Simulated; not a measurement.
## Hf2ZrTe6: competing structures

Method: DFT PBE, scalar-relativistic, plane waves, PAW. Settings: cutoff 420 eV, Γ-centred meshes spaced at most about 0.3 Å⁻¹, and about 0.25 Å⁻¹ or finer for metals (2π included), Gaussian smearing. No spin polarisation.

The zero of energy is the elements' standard structures at the same level; no fitted shifts are applied.

Temperature and zero-point effects are left out. The comparison covers the computed candidates alone. The k mesh leaves some 4 meV/atom of noise in the energy of each metallic cell. No dispersion correction is applied, so the spacing and binding between layers, chains or molecules are poorly described (R-3, P-31m, P-3m1), and this can change margins and order among such cells. Spin–orbit coupling, which can matter for Hf and Te, is left out. The reference form of Te is held partly by dispersion forces, which this level lacks.

Invented guesses were relaxed alike, and ends that match in structure were merged. ΔE counts from the first row. Coordination counts Te atoms around Hf and Zr (those within 1.25 times the shortest such distance or 1.15 times the sum of covalent radii). The ends were matched against large subsets of the Crystallography Open Database and the Materials Project, so a missing match doesn't prove that a structure is unreported.

```json
{"#": "1", "reached from": "Zr and Hf ordered on cadmium iodide sites", "type and space group": "R-3 (No. 148)", "atoms": "9", "Å³/atom": "32.8", "coordination": "Hf 6, Zr 6", "ΔE (meV/atom)": "0", "gap on mesh (eV)": "0.00", "in databases": "no match"}
{"#": "2", "reached from": "Zr and Hf ordered on cadmium iodide sites", "type and space group": "P-31m (No. 162)", "atoms": "9", "Å³/atom": "32.7", "coordination": "Hf 6, Zr 6", "ΔE (meV/atom)": "0", "gap on mesh (eV)": "0.00", "in databases": "no match"}
{"#": "3", "reached from": "Zr and Hf ordered on cadmium iodide sites", "type and space group": "P-3m1 (No. 164)", "atoms": "9", "Å³/atom": "32.6", "coordination": "Hf 6, Zr 6", "ΔE (meV/atom)": "0", "gap on mesh (eV)": "0.00", "in databases": "no match"}
```

The first two are tied within the noise. The first: Space group R-3 (No. 148), trigonal, a = 6.895 Å, c = 21.481 Å. Zr is surrounded by 6 Te at 2.92 Å; Hf has 6 Te at 2.90 Å; Te is surrounded by 2 Hf at 2.90 Å and 1 Zr at 2.92 Å. Its energy over the elements is −0.85 eV/atom. Whether it is stable depends on the other phases of the system, which aren't compared here. An observed structure of this formula, if there is one, may be missing.

```
Zr Hf Te
1.0
     3.44743    1.99038    7.16030
    -3.44743    1.99038    7.16030
     0.00000   -3.98075    7.16030
Zr Hf Te
1 2 6
Direct
  0.00000 0.00000 0.00000
  0.33335 0.33335 0.33335
  0.66665 0.66665 0.66665
  0.08268 0.74730 0.41819
  0.41819 0.08268 0.74730
  0.74730 0.41819 0.08268
  0.91732 0.25270 0.58181
  0.25270 0.58181 0.91732
  0.58181 0.91732 0.25270
```

The second: Space group P-31m (No. 162), trigonal, a = 6.895 Å, c = 7.158 Å. Around Zr lie 6 Te at 2.92 Å; Hf is surrounded by 6 Te at 2.90 Å; Te is surrounded by 2 Hf at 2.90 Å and 1 Zr at 2.92 Å. Counting Te atoms around Hf and Zr, the first and the second both have Hf 6, Zr 6. Cells relaxed within their symmetry can be saddle points.
